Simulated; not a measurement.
Level of theory: DFT PBE, scalar-relativistic, plane waves, PAW. Settings: cutoff 420 eV, Γ-centred meshes spaced at most about 0.3 Å⁻¹, and about 0.25 Å⁻¹ or finer for metals (2π included), Gaussian smearing. Spin is collinear.

These are static total energies at zero pressure.

Two forms of ScF₆ were relaxed alike.

1. (parallel moments up to 0.5 μB) Space group P-1 (No. 2), triclinic, a = 3.228 Å, b = 4.800 Å, c = 8.224 Å, α = 95.6°, β = 93.8°, γ = 90.2°. Sc is surrounded by 6 F at 2.05–2.08 Å; F on its first site has 1 F at 1.42 Å; F on its second site is surrounded by 2 Sc at 2.05 Å; around F on its third site lie 1 F at 1.97 Å and 1 Sc at 2.08 Å.

2. (parallel moments up to 0.4 μB) Space group P4/mmm (No. 123), tetragonal, a = 4.100 Å, c = 6.352 Å. Sc is surrounded by 6 F at 1.99–2.05 Å; around F on a site of symmetry 4mm lies 1 F at 1.40 Å; F on a site of symmetry mmm has 2 Sc at 2.05 Å; F on a second site of symmetry 4mm has 1 Sc at 1.99 Å and 1 F at 2.36 Å.

Task: Which is lower in energy, and by how much?

Result: Cell 1 is lower, by 37 meV/atom. Cell 1 has space group P-1 (No. 2), 18.1 Å³/atom and a gap of 0.71 eV on its mesh; cell 2 has space group P4/mmm (No. 123), 15.3 Å³/atom and no gap. Cell 1 and cell 2 both hold F–F pairs. Both come from invented guesses. The lowest form computed isn't among them: it has space group P-1 (No. 2), 17.9 Å³/atom and lies 97 meV/atom below the best shown.

No dispersion correction is applied, so the spacing and binding between layers, chains or molecules are poorly described (P-1, P4/mmm), and this can change margins and order among such cells. Kohn–Sham gaps at this level usually fall short of measured ones. The magnetic state reached may not be the lowest. Cells relaxed within their symmetry can be saddle points. Some structure types and database cells were kept out of the candidates from the start, so a known form may be missing.
